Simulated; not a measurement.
Free-standing sheet of LuAs, relaxed with PBE+D3(BJ):

```yaml
crystal:
  lattice:
    - [3.85549, 0.00000, 0.00000]
    - [0.00000, 3.85549, 0.00000]
    - [0.00000, 0.00000, 28.00000]
  periodic: [true, true, false]
  atoms:
    - { symbol: Lu, position: [0.00000, 0.00000, 0.49999] }
    - { symbol: As, position: [0.50000, 0.50000, 0.50001] }
```

All runs: unnamed code, plane waves and PAW. First level: PBE+D3(BJ), scalar-relativistic. Cutoff 420 eV; k points 12×12×1 on the computed 2-atom cell (Γ-centred); Gaussian smearing, width 0.10 eV; no spin polarisation. The sheet is isolated along c (Coulomb cut-off).

For this level, the band gap on the sampled k points is none (metal or semimetal) and the work function is 3.23 eV.

Q: What does PBE+D3(BJ) with spin-orbit coupling give at the same atoms (12×12×1 mesh, 420 eV)?

A: Band gap on the sampled k points 0.28 eV; least direct gap 0.29 eV (nearly direct); ionisation potential from the Kohn-Sham band edge 3.38 eV; electron affinity from the Kohn-Sham band edge 3.10 eV.

The sheet is a generated trial structure of the square type, which may not exist. Gaps are read on the k points sampled, so a band crossing between them can be missed.

Spin-orbit coupling opens a gap where bands touched or crossed without it.

Wall times with 2 atoms in the input: PBE+D3(BJ) single point, 84 s; PBE+D3(BJ) single point with spin-orbit coupling, 3.7 min. They ran on 2 threads of Arm Neoverse V2. Launch command: `dft run input.yaml --threads 2 --pin off --max-ram 5632MiB --backend cpu --events-out ev --progress --plain --runs-dir out`. Each time covers all that its run computed. The hosts were shared, and the program was a development build.
